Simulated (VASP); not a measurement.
# SiO₂: relaxation of the cell

SiO₂, I4_122 (no. 98), 12 atoms in the cell. PBEsol; PAW potentials Si_GW, O_GW (PBE set).

What the run is for: choice of potentials; Relaxation passes: 2.

## Input

INCAR.step1:
```
GGA = PS
ISMEAR = 0
SIGMA = 0.03
LWAVE = False
LCHARG = False
NSW = 60
PREC = Accurate
LASPH = True
LREAL = False
ALGO = Normal
EDIFF = 1E-7
NELM = 120
GGA_COMPAT = False
IBRION = 2
ISIF = 3
EDIFFG = -0.005
NELMIN = 4
ENCUT = 630
EFERMI = MIDGAP
KPAR = 8
```

INCAR.step3, as INCAR.step1 but for:
```
- NSW = 60
- IBRION = 2
- ISIF = 3
- EDIFFG = -0.005
- NELMIN = 4
+ ISIF = 2
```

KPOINTS:
```
k-points
0
Gamma
  6 6 6
```

POSCAR.step1:
```
SiO2
1.0
   -2.8378980000      2.8378980000      5.6602100000
    2.8378980000     -2.8378980000      5.6602100000
    2.8378980000      2.8378980000     -5.6602100000
Si O
4 8
Direct
    0.8750000000      0.2636180000      0.8886180000
    0.0136180000      0.6250000000      0.8886180000
    0.7363820000      0.1250000000      0.1113820000
    0.3750000000      0.9863820000      0.1113820000
    0.6337270000      0.1337270000      0.5000000000
    0.4678770000      0.9678770000      0.9357540000
    0.0321230000      0.5321230000      0.0642460000
    0.1162730000      0.1162730000      0.0000000000
    0.8837270000      0.8837270000      0.0000000000
    0.8662730000      0.3662730000      0.5000000000
    0.2821230000      0.7178770000      0.0000000000
    0.7178770000      0.2821230000      0.0000000000
```

Commands (each step's output is kept before the next begins):
```
cat potpaw_PBE.64/Si_GW/POTCAR potpaw_PBE.64/O_GW/POTCAR > POTCAR
cp INCAR.step1 INCAR
cp POSCAR.step1 POSCAR
mpirun -np 8 vasp_std > vasp.out
cp CONTCAR POSCAR
mpirun -np 8 vasp_std > vasp.out
cp CONTCAR POSCAR
cp INCAR.step3 INCAR
mpirun -np 8 vasp_std > vasp.out
```

## Result

- Volume (A^3): 179.769
- Pressure left (GPa): 0.02
- Ionic steps: 15
- SCF steps in all: 143

Ionic steps (each pass sets up its plane waves anew for its first cell):

| Pass | Step | Energy (eV) | Largest force (eV/A) | Volume (A^3/atom) | Pressure (GPa) | SCF steps |
|---|---|---|---|---|---|---|
| 1 | 1 | -97.20458 | 0.1529 | 15.1951 | -1.80 | 17 |
| 1 | 2 | -97.18821 | 0.3946 | 14.8230 | 2.72 | 10 |
| 1 | 3 | -97.21620 | 0.0690 | 15.0477 | -0.08 | 11 |
| 1 | 4 | -97.21625 | 0.1074 | 15.0237 | 0.07 | 8 |
| 1 | 5 | -97.21661 | 0.0260 | 15.0353 | -0.00 | 8 |
| 1 | 6 | -97.21691 | 0.0204 | 15.0287 | -0.01 | 6 |
| 1 | 7 | -97.21704 | 0.0186 | 15.0210 | -0.01 | 6 |
| 1 | 8 | -97.21721 | 0.0120 | 15.0158 | -0.04 | 8 |
| 1 | 9 | -97.21744 | 0.0084 | 14.9999 | -0.12 | 9 |
| 1 | 10 | -97.21750 | 0.0084 | 14.9792 | 0.05 | 7 |
| 1 | 11 | -97.21751 | 0.0065 | 14.9839 | 0.00 | 6 |
| 1 | 12 | -97.21751 | 0.0072 | 14.9833 | 0.01 | 4 |
| 1 | 13 | -97.21751 | 0.0074 | 14.9827 | 0.01 | 4 |
| 1 | 14 | -97.21752 | 0.0043 | 14.9808 | 0.01 | 5 |
| 2 | 15 | -97.21498 | 0.0040 | 14.9808 | 0.02 | 17 |

The volume after each pass is 14.9808, 14.9808 A^3/atom.

VASP 6.6.1 took 494 s on 8 cores (Intel Xeon 6975P-C (Granite Rapids)), a shared host.
